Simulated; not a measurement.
Theory: DFT PBE, scalar-relativistic, plane waves, PAW. All cells share a 420 eV cutoff and Γ-centred k meshes spaced about 0.3 Å⁻¹ or finer (0.25 for metals, 2π included). No spin polarisation.

Temperature and zero-point effects are left out.

Two forms of HfBiO6 were relaxed alike.

A.

Space group Pm (No. 6). a = 4.221 Å, b = 3.340 Å, c = 8.613 Å, α = 90.00°, β = 95.20°, γ = 90.00°
```tsv
atom	site	symmetry	x	y	z
Hf	1b	m	0.7211	0.5000	0.3386
Bi	1a	m	0.2733	0.0000	0.6227
O	1b	m	0.4708	0.5000	0.8456
O	1a	m	0.5183	0.0000	0.2034
O	1b	m	0.1520	0.5000	0.8441
O	1a	m	0.8732	0.0000	0.2032
O	1b	m	0.2393	0.5000	0.4371
O	1a	m	0.7520	0.0000	0.5053
```

B.

Space group Amm2 (No. 38). a = 7.202 Å, b = 3.578 Å, c = 6.807 Å, α = 90.00°, β = 90.00°, γ = 90.00°
```csv
atom,site,symmetry,x,y,z
Hf,2b,mm2,0.5000,0.5000,0.2945
Bi,2a,mm2,0.0000,0.0000,0.2029
O,2a,mm2,0.0000,0.5000,0.3880
O,2b,mm2,0.5000,0.0000,0.1082
O,4c,.m.,0.3026,0.0000,0.4014
O,4c,.m.,0.2381,0.5000,0.1017
```

Question: Which is lower in energy, and by how much?

Answer: B is lower, by 26 meV/atom. A has space group Pm (No. 6), 15.1 Å³/atom and no gap on its mesh; B has space group Amm2 (No. 38), 11.0 Å³/atom and no gap. Counting O atoms around Bi and Hf (those within 1.25 times the shortest such distance or 1.15 times the sum of covalent radii, 1.27 where that leaves under three; a plus sign parts nearer from farther groups), A has Hf 8, Bi 4+4 and B has Hf 9, Bi 3+6. A and B both hold O–O pairs. In A, Hf has 8 O at 2.17–2.27 Å; Bi has 4 O at 2.31–2.34 Å and 4 O at 2.62 Å; O on its first site has 1 O at 1.34 Å and 2 Bi at 2.62 Å; 5 more sites not described. In B, around Hf lie 9 O at 2.14–2.40 Å; Bi is surrounded by 3 O at 2.14–2.19 Å and 6 O at 2.56–2.57 Å; O on a site of symmetry mm2 is surrounded by 3 Bi at 2.14–2.19 Å; 3 more sites not described. Both come from trial cells of a structure search.

The k mesh leaves some 4 meV/atom of noise in the energy of each metallic cell. No dispersion correction is applied, so the spacing and binding between layers, chains or molecules are poorly described (Pm), and this can change margins and order among such cells. These runs have no spin–orbit coupling, which can matter for Bi and Hf. In Pm, Amm2 an odd number of electrons in the primitive cell allows no gap without spin; a larger cell or a magnetic state could open one. With atoms moved at random, A and B came back.

Wall times, where recorded: PBE cell relaxation (2 runs, 8 atoms), 2.3 to 7.4 min each on one thread; PBE phonon run, 11 min on 3 threads. They ran on Intel Xeon 6975P-C (Granite Rapids). Launch command of the longest: `dft run input.yaml --threads 3 --pin off --max-ram 7680MiB --backend cpu --events-out ev --progress --plain --runs-dir out`. This isn't a like-for-like benchmark. The hosts were shared with other jobs. The program was a development build.
